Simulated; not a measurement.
**Structures of BiMo$_{3}$: which is lowest?**

Plane-wave DFT with scalar-relativistic PAW potentials, cutoff 420 eV, Γ-centred meshes chosen by cell and gap, Gaussian smearing with energies taken to zero width. Every cell was relaxed (cell and atoms) in a run of its own, within the symmetry of its start. Functional: PBE.

Relaxed structures (starts from databases or built by putting these elements on another compound's sites):
A. P6_3/mmc, 8 atoms in the computed cell, a = 4.767 Å, c = 7.932 Å; sites (symmetry × multiplicity) Bi -6m2 × 2, Mo -6m2 × 2 + 3m. × 4; start: built
B. I4/mmm, 4 atoms in the computed cell, a = 3.954 Å, c = 9.041 Å; sites (symmetry × multiplicity) Bi 4/mmm × 2, Mo -4m2 × 4 + 4/mmm × 2; start: built
C. Pm-3m, 4 atoms in the computed cell, a = 4.142 Å; sites (symmetry × multiplicity) Bi m-3m × 1, Mo 4/mm.m × 3; start: built

Q: Rank them by energy. Could pressure change the order?

A:
| structure | group | E − E(lowest) (meV/atom) | V (Å³/atom) | gap on mesh (eV) |
| --- | --- | --- | --- | --- |
| B | I4/mmm | 0.0 | 17.67 | 0.00 |
| C | Pm-3m | 142 | 17.76 | 0.00 |
| A | P6_3/mmc | 508 | 19.51 | 0.00 |

B is lowest, 142 meV/atom under C. The lowest is also the densest of these, so pressure wouldn't bring one of the others in at first order. Other structures may lie lower than all of these, and vibrations aren't counted.

Spin-orbit coupling is left out, which matters for the bands of heavy elements. For Tl, Pb and Bi spin-orbit coupling shifts energies too.

Timing: 3 timed runs behind this (PBE cell relaxation; inputs of 4 to 8 atoms) took 58 s to 6.3 min of wall time each, on one thread of AMD EPYC 7R43 (Zen 3) or Intel Xeon Platinum 8259CL (Skylake/Cascade Lake). Launch command: `dft run input.yaml --threads 1 --pin off --max-ram 2560MiB --backend cpu --events-out ev --progress --plain --runs-dir out`. The hosts were shared with other jobs. The program was a development build.
